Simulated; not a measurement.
Relaxed sheet of GePbF$_{2}$ (a trial structure of the chair type):

```
Ge Pb F
1.0
     4.88615    0.00000    0.00000
    -2.44308    4.23153    0.00000
     0.00000    0.00000   33.17333
Ge Pb F
1 1 2
Direct
  0.33333 0.66667 0.48982
  0.66667 0.33333 0.47491
  0.33333 0.66667 0.54373
  0.66667 0.33333 0.41297
```

The calculation used DFT PBE+D3(BJ), scalar-relativistic, plane waves, PAW. Settings: cutoff 420 eV, Γ-centred mesh 12×12×1 on the computed 4-atom cell, Gaussian smearing of 0.10 eV; no spin polarisation. The sheet is isolated along c (Coulomb cut-off).

Atoms relax at each strain; stress is positive in compression. Unstrained: gap none (metal or semimetal), thickness 4.338 Å.

Problem. How does it respond to biaxial strain of -4, -2, +2, +4, +7 %?

Solution.
```csv
strain (%),ΔE (meV/cell),σxx (N/m),σyy (N/m),gap,thickness (Å)
-4,50.6,1.11,1.11,none (metal or semimetal),4.402
-2,11.6,0.48,0.48,none (metal or semimetal),4.365
+2,8.6,-0.31,-0.31,none (metal or semimetal),4.318
+4,33.6,-0.63,-0.63,none (metal or semimetal),4.295
+7,108.9,-1.17,-1.17,none (metal or semimetal),4.251
```

Spin-orbit coupling is left out, which matters for the bands of heavy elements.

Wall-clock times with 4 atoms in the input, where recorded: PBE+D3(BJ) cell relaxation, 78 s; PBE+D3(BJ) relaxation (5 runs), 2 to 3.4 min each. They ran on one thread (processor not recorded). This isn't a like-for-like benchmark. The program was a development build.
